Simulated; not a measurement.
Theory: DFT PBE, scalar-relativistic, plane waves, PAW. All cells share a 420 eV cutoff and Γ-centred k meshes spaced at most about 0.3 Å⁻¹ (about 0.25 or finer for metals, 2π included). No spin polarisation.

Temperature and zero-point effects are left out.

Two relaxed structures of Yb4ScTl:

A.

```xyz
6
Lattice="3.3134 0.0000 0.0000 0.0000 5.4772 0.0000 0.0000 0.0000 9.7684" Properties=species:S:1:pos:R:3 pbc="T T T"
Yb    1.6567    0.0000    6.5202
Yb    1.6567    2.7386    1.5875
Yb    1.6567    2.7386    8.1809
Yb    1.6567    0.0000    3.2481
Sc    0.0000    2.7386    4.8842
Tl    0.0000    0.0000    0.0000
```

B.

```xyz
6
Lattice="4.7100 0.0000 0.0000 0.0000 4.7100 0.0000 0.0000 0.0000 8.5912" Properties=species:S:1:pos:R:3 pbc="T T T"
Yb    2.3550    2.3550    0.0357
Yb    0.0000    2.3550    2.7759
Yb    2.3550    0.0000    2.7759
Yb    2.3550    2.3550    5.3668
Sc    0.0000    0.0000    5.5239
Tl    0.0000    0.0000    8.5774
```

Question: Which is lower in energy, and by how much?

Answer: A is lower, by 68 meV/atom. A has space group Pmmm (No. 47), 29.5 Å³/atom and no gap on its mesh; B has space group P4mm (No. 99), 31.8 Å³/atom and no gap. Counting all near atoms (those within 1.25 times the shortest distance at each site; a slash parts the counts of unlike sites), A has Yb 11, Sc 14, Tl 14 and B has Yb 9/12, Sc 9, Tl 9. The denser one is the lower, and pressure would at first widen the difference. Even the lower one lies +0.04 eV/atom against the reference forms of the elements (uncorrected), so neither is stable at this level. Both come from invented guesses. The lowest form computed isn't among them: it has space group P-3m1 (No. 164), 31.6 Å³/atom and lies 66 meV/atom below the best shown.

Spin–orbit coupling, which can matter for Tl, is left out. The 4f shell of Yb is treated without a Hubbard U. Cells relaxed within their symmetry can be saddle points. Some types were kept out of the candidates beforehand, so the set may lack a known form.
